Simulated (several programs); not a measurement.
**Many methods on one cell: ZnSe (honeycomb monolayer)**

ZnSe as a honeycomb monolayer, relaxed with r2SCAN in the unnamed code, was computed with several methods. In-plane lattice: a = 4.054 Å, b = 4.054 Å, γ = 120.0°; thickness between the outer nuclei 0.00 Å. Zn has 3 Se at 2.34 Å; Se has 3 Zn at 2.34 Å. The cell comes from a prototype generator: it can be a known phase or a hypothetical one. Spin polarisation is off.

```
CELL_PARAMETERS angstrom
4.05428 0.00000 0.00000
-2.02714 3.51111 0.00000
0.00000 0.00000 24.60000
ATOMIC_POSITIONS crystal
Zn 0.33333 0.66667 0.33328
Se 0.66667 0.33333 0.33339
```
The sheet repeats along a and b alone.

Gaps and times are for a single point on this cell. Times are rough, from shared hosts (AMD EPYC 7R13 Processor; Arm Neoverse V1; NVIDIA H100 80GB HBM3). A dagger marks a closed or tiny gap in a crystal that DFT finds insulating: a failure of the method or a wrong SCF state. PM6 (MOPAC), PM7 (MOPAC), GFN1-xTB (tblite), GFN2-xTB (tblite) treat a cluster of cells at its zone centre, which samples few k points: where these miss a band edge, the gap comes out too large for that reason alone. Gaps from k meshes are read at a limited set of points (mesh, symmetry points, PBE's band edges), so each method's own least gap may be somewhat smaller. Force fields have no electrons; where one was fitted to this phase, its volume and modulus reflect the fit. xTB and the PM methods were fitted mostly to molecules, and can miss a solid's gap by electronvolts. Minimal bases can be far off for gaps. Times of the plane-wave ladder aren't listed, since it ran on unlike processors and cards. GLLB-SC's gap includes the derivative discontinuity. d marks a direct gap, i an indirect one (no mark: not told apart), a dash a value that wasn't computed or didn't pass its checks.

```
                              method              kind  gap (eV)  atoms computed  processor time
            CdTeZnSeHgS0.sw (LAMMPS)       force field         –               2               –
                         PM6 (MOPAC)    semi-empirical      2.96         cluster               –
                         PM7 (MOPAC)    semi-empirical      3.08         cluster               –
                   GFN1-xTB (tblite)     tight binding     0.05†         cluster               –
                   GFN2-xTB (tblite)     tight binding      3.34         cluster               –
light PBE (260 eV and a coarse mesh)  light plane-wave    1.90 i               2           3.4 s
              PBE/single zeta (GPAW)       small basis    1.67 i               2               –
                                 LDA         semilocal    1.63 i               2               –
                                 PBE         semilocal    1.87 i               2               –
                             PBE+SOC         semilocal    1.79 d               2               –
                              r2SCAN         semilocal    2.46 d               2               –
                      GLLB-SC (GPAW)   model potential      3.18               2               –
                                PBE0            hybrid    3.75 d               2               –
                               HSE06            hybrid    3.09 d               2               –
                             LC-ωPBE            hybrid    7.85 d               2               –
                             r2SCAN0            hybrid    4.10 d               2               –
                           HSE06+SOC            hybrid    2.96 d               2               –
```

Against HSE06 (3.09 eV) and with closed or daggered gaps left aside, the nearest gap at the points sampled is that of PM7 (MOPAC) (-0.01 eV) and the farthest that of LC-ωPBE (+4.76 eV). HSE06 is only a yardstick of convenience, and nearness to it can be luck.

Only the rows marked +SOC include spin-orbit coupling.
